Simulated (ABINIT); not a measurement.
CoP in ABINIT: convergence with boxcutmin

Input of the first run (boxcutmin 1.3); the others differ in this setting and in those tied to it:

File run.abi:

```
# Pseudopotentials
pp_dirpath "./"
pseudos "27_Co_17_1.6_2.2_pbe_n_v1.0.psp8, 15_P_5_1.8_1.9_pbe_n_v1.0.psp8"

# Structure
acell 3.2679505578 3.2679505578 3.2679505578 Angstrom
rprim
     0.0000000000     0.7071067812     0.7071067812
     0.7071067812     0.0000000000     0.7071067812
     0.7071067812     0.7071067812     0.0000000000
ntypat 2
znucl 27 15
natom 2
typat 1 2
xcart
     4.3667602315     4.3667602315     4.3667602315
     0.0000000000     0.0000000000     0.0000000000

# Plane-wave basis
ecut 30.0

# k points
kptopt 1
ngkpt 8 8 8
nshiftk 1
shiftk 0.0 0.0 0.0

# Exchange and correlation
ixc 11

# Bands and occupations
nband 16
occopt 7
tsmear 0.1 eV

# Spin
nsppol 2
spinat
     0.0000000000     0.0000000000     2.0000000000
     0.0000000000     0.0000000000     0.0000000000

# SCF cycle
nstep 100
tolvrs 1.0e-10
boxcutmin 1.3

# Output
iomode 3
prtwf 0
prtden 0
prteig 0
prtebands 0
```

Potentials or basis: SPMS NC PBE v1.0.

Launch:

```console
$ abinit run.abi > log 2>&1
```

The cell was built by a generator and needn't be a form met in nature.

Hardware: 1 thread of AMD EPYC 9R45 96-Core Processor (Zen 5) (shared host).

Problem. The values tried are 1.3, 1.5, 1.7, 1.85, 2, 2.3, 2.7, loosest first. From which on does the pressure stay within 0.1 GPa of the tightest run that finished?

Solution. From 1.5 on.

```
boxcutmin  energy less the tightest run, at zero smearing (meV/atom)  pressure (GPa)  SCF cycles  CPU time (s)  peak memory (GiB)
      1.3                                                     -90.48            7.97          19            20               0.07
      1.5                                                      -0.21           -0.30          18            21               0.08
      1.7                                                      -0.02           -0.34          18            24               0.08
     1.85                                                       0.00           -0.35          18            29               0.08
        2                                                       0.00           -0.35          18            30               0.08
      2.3                                                       0.00           -0.35          18            36               0.09
      2.7                                                       0.00           -0.35          18            60               0.12
```

Against the tightest run, the energy stays within 1 meV/atom from 1.5 on. The tightest run that finished is the yardstick and may itself not be fully converged.

Caveat, for the tightest run too: the starting moments collapsed, and a magnetic state may lie lower.
